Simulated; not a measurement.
All numbers below come from DFT PBE, scalar-relativistic, plane waves, PAW. Settings: cutoff 420 eV, Γ-centred meshes spaced at most about 0.3 Å⁻¹, and about 0.25 Å⁻¹ or finer for metals (2π included), Gaussian smearing. No spin polarisation.

Each guess is relaxed in cell and atoms at zero pressure, on a coarse mesh first where it starts far from rest and then on a converged one. The steps can't lower the symmetry of the start, but it can rise. Energies are static (0 K, no zero-point motion).

Two unrelaxed guesses for Ga2SnSe3:

A.

```
Ga Sn Se
1.0
     3.57678    0.00000    0.00000
     0.00000    3.57678    0.00000
     0.00000    0.00000   10.96296
Ga Sn Se
2 1 3
Cartesian
  0.0000 0.0000 3.7195
  0.0000 0.0000 7.2434
  0.0000 0.0000 0.0000
  1.7884 1.7884 1.9923
  1.7884 1.7884 5.4815
  1.7884 1.7884 8.9707
```

B.

```
Ga Sn Se
1.0
     3.94064    0.00000    0.00000
     0.00000    3.94064    0.00000
     0.00000    0.00000    9.60606
Ga Sn Se
2 1 3
Direct
  0.00000 0.00000 0.00948
  0.50000 0.50000 0.49382
  0.50000 0.50000 0.16581
  0.00000 0.00000 0.67095
  0.00000 0.00000 0.32576
  0.50000 0.50000 0.83418
```

**Question.** Do they relax into the same structure? If not, which is lower?

**Answer.** No. B ends lower, by 263 meV/atom. A: P4/mmm at 23.4 Å³/atom → P4/mmm at 22.3 Å³/atom; B: P4mm at 24.9 Å³/atom → P4mm at 23.4 Å³/atom. Counting Se atoms around Ga and Sn (those within 1.25 times the shortest such distance or 1.15 times the sum of covalent radii, 1.27 where that leaves under three; the shortest distance is added where it exceeds 1.18 times the sum of covalent radii; a slash parts the counts of unlike sites), the end of A has Ga 8 from 3.0 Å, Sn 8 from 3.1 Å and the end of B has Ga 5/6, Sn 5. End of A. Conventional cell: a = 3.557 Å, c = 10.574 Å. Ga is surrounded by 8 Se at 2.99–3.14 Å, 1 Ga at 3.25 Å, 4 Ga at 3.56 Å and 1 Sn at 3.66 Å; Sn is surrounded by 8 Se at 3.08 Å, 4 Sn at 3.56 Å and 2 Ga at 3.66 Å; around Se on a site of symmetry 4mm lie 4 Sn at 3.08 Å, 4 Ga at 3.14 Å and 6 Se at 3.51–3.56 Å; 1 more site not described. End of B. Conventional cell: a = 4.033 Å, c = 8.643 Å. Ga on its first site has 2 Se at 2.55–2.63 Å and 4 Se at 2.85 Å; Sn is surrounded by 5 Se at 2.89–3.04 Å and 1 Ga at 2.97 Å; Se on its first site has 1 Ga at 2.55 Å and 4 Ga at 2.85 Å; 3 more sites not described.

Ends held by symmetry can be saddle points.
